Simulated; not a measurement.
## Structure search for Ti₂Si₃

Level of theory: DFT PBE, scalar-relativistic, plane waves, PAW. Settings: cutoff 420 eV, Γ-centred meshes spaced at most about 0.3 Å⁻¹, and about 0.25 Å⁻¹ or finer for metals (2π included), Gaussian smearing. No spin polarisation.

Energies over the elements count from the elements' standard structures at the same level, with no fitted energy shifts.

All energies are static (0 K, no zero-point motion). Only the structures computed here compete, so a lower one can exist.

Invented guesses were relaxed alike, and ends that match in structure were merged. ΔE counts from the first row. Coordination counts Si atoms around Ti (those within 1.25 times the shortest such distance or 1.15 times the sum of covalent radii, 1.27 where that leaves under three; a plus sign parts nearer from farther groups). The ends were matched against large subsets of the Crystallography Open Database and the Materials Project, so a missing match doesn't prove that a structure is unreported.

```csv
#,reached from,type and space group,atoms,Å³/atom,coordination,ΔE (meV/atom),gap on mesh (eV),in databases
1,Pr2O3 type (P-3m1),"La2O3 (A sesquioxide), P-3m1 (No. 164)",5,16.3,Ti 7,0,0.00,no match
2,"corundum type (R-3c), changed on relaxing",R-3m (No. 166),5,15.2,Ti 9,129,0.00,no match
3,tetradymite type (R-3m),R-3m (No. 166),5,15.4,Ti 9,196,0.00,no match
4,Zn3As2 type (Pn-3m),Pn-3m (No. 224),10,20.1,Ti 6,761,0.00,no match
5,random cell,P4mm (No. 99),5,18.1,Ti 4,807,0.00,no match
6,random cell,P4/mmm (No. 123),5,27.9,Ti 1+4,1877,0.00,no match
```

The lowest: Space group P-3m1 (No. 164), trigonal, a = 3.618 Å, c = 7.188 Å. Ti is surrounded by 7 Si at 2.52–2.76 Å; around Si on a site of symmetry -3m lie 6 Ti at 2.52 Å; Si on a site of symmetry 3m is surrounded by 3 Si at 2.38 Å and 4 Ti at 2.64–2.76 Å. Its energy over the elements is −0.46 eV/atom. A negative formation energy is needed for stability but isn't enough: competing phases decide. An observed structure of this formula, if there is one, may be missing.

```xyz
5
Lattice="3.6180 0.0000 0.0000 -1.8090 3.1332 0.0000 0.0000 0.0000 7.1875" Properties=species:S:1:pos:R:3 pbc="T T T"
Ti    0.0000    2.0888    1.4021
Ti    1.8090    1.0444    5.7855
Si    0.0000    0.0000    0.0000
Si    0.0000    2.0888    4.1652
Si    1.8090    1.0444    3.0223
```

The second: Space group R-3m (No. 166), trigonal, a = 4.891 Å, c = 10.993 Å. Ti is surrounded by 9 Si at 2.69–2.80 Å, 1 Ti at 2.75 Å and 3 Ti at 2.97 Å; Si has 4 Si at 2.45 Å and 6 Ti at 2.69–2.80 Å. Counting Si atoms around Ti, the first has Ti 7 and the second has Ti 9. The first and the second both hold Si–Si nets. Cells relaxed within their symmetry can be saddle points.

```cif
data_structure
_symmetry_space_group_name_H-M 'R-3m:H'
_symmetry_Int_Tables_number 166
_cell_length_a 4.8908
_cell_length_b 4.8908
_cell_length_c 10.9930
_cell_angle_alpha 90.000
_cell_angle_beta 90.000
_cell_angle_gamma 120.000
_cell_volume 227.73
loop_
_atom_site_label
_atom_site_type_symbol
_atom_site_symmetry_multiplicity
_atom_site_Wyckoff_symbol
_atom_site_fract_x
_atom_site_fract_y
_atom_site_fract_z
_atom_site_occupancy
Ti1 Ti 6 c 0.33333 0.66667 0.29161 1
Si1 Si 9 d 0.33333 0.16667 0.16667 1
```

Some types were kept out of the candidates beforehand, so the set may lack a known form.
